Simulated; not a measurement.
All numbers below come from DFT PBE, scalar-relativistic, plane waves, PAW. The screen uses 420 eV, coarse Γ-centred meshes (up to 0.6 Å⁻¹ on the start cell), Gaussian smearing of 0.2 eV, tolerances of 0.08 eV/Å and 0.8 GPa and 16 steps at most, with the symmetry of each start kept. No spin polarisation. Energies are free energies per atom, good to about 0.1 eV/atom between metallic cells, end volumes are rough, and groups of ends are read at 0.1 Å.

Two trial cells of Si6Ru, not yet relaxed:

A.

```xyz
7
Lattice="2.7379 1.5807 4.6820 -2.7379 1.5807 4.6820 0.0000 -3.1615 4.6820" Properties=species:S:1:pos:R:3 pbc="T T T"
Si    0.0000    1.5807    4.6820
Si   -1.3690   -0.7904    4.6820
Si    1.3690   -0.7904    4.6820
Si    0.0000   -1.5807    2.3410
Si    1.3690    0.7904    2.3410
Si   -1.3690    0.7904    2.3410
Ru    0.0000    0.0000    0.0000
```

B.

```xyz
7
Lattice="0.0000 3.7132 3.7132 3.7132 0.0000 3.7132 3.7132 3.7132 0.0000" Properties=species:S:1:pos:R:3 pbc="T T T"
Si    1.1326    3.7132    3.7132
Si    6.2939    3.7132    3.7132
Si    3.7132    1.1326    3.7132
Si    3.7132    6.2939    3.7132
Si    3.7132    3.7132    1.1326
Si    3.7132    3.7132    6.2939
Ru    5.5698    5.5698    5.5698
```

Problem. Does the order of the two change on relaxation?

Solution. As given, A is lower by 11.56 eV/atom. Relaxed, both reach the same group and a like arrangement, but the cells still differ (a = 5.247 Å, c = 13.013 Å against a = 7.461 Å), so at the screen's loose tolerances they are two strained forms of one type, 0.00 eV/atom apart, too close to order. A goes from R-3m at 17.4 Å³/atom to Fm-3m at 14.8 Å³/atom and gains 0.11 eV/atom. B goes from F-43m at 14.6 Å³/atom to Fm-3m at 14.8 Å³/atom and gains 11.68 eV/atom. The closest pair in A goes from Si–Ru and Si–Si at 2.74 Å to Si–Ru and Si–Si at 2.62 Å. The closest pair in B goes from Si–Si at 1.60 Å to Si–Si at 2.64 Å. At the end, in A: around Si on its first site lie 2 Ru at 2.62 Å and 8 Si at 2.62–2.65 Å; Si on its second site is surrounded by 8 Si at 2.62–2.65 Å and 2 Ru at 2.65 Å; Ru is surrounded by 12 Si at 2.62–2.65 Å. The lowest end among all the guesses of this search lies 0.29 eV/atom under the better of the two.

Cost: of two of the runs behind this (PBE cell relaxation; inputs of 7 atoms), the shorter needed 18 s of wall time and the longer 28 s, on one thread of AMD EPYC 7R43 (Zen 3). Launch command: `dft run input.yaml --threads 1 --pin off --max-ram 2560MiB --backend cpu --events-out ev --progress --plain --runs-dir out`. The hosts were shared, so the times are rough. The program was a development build.
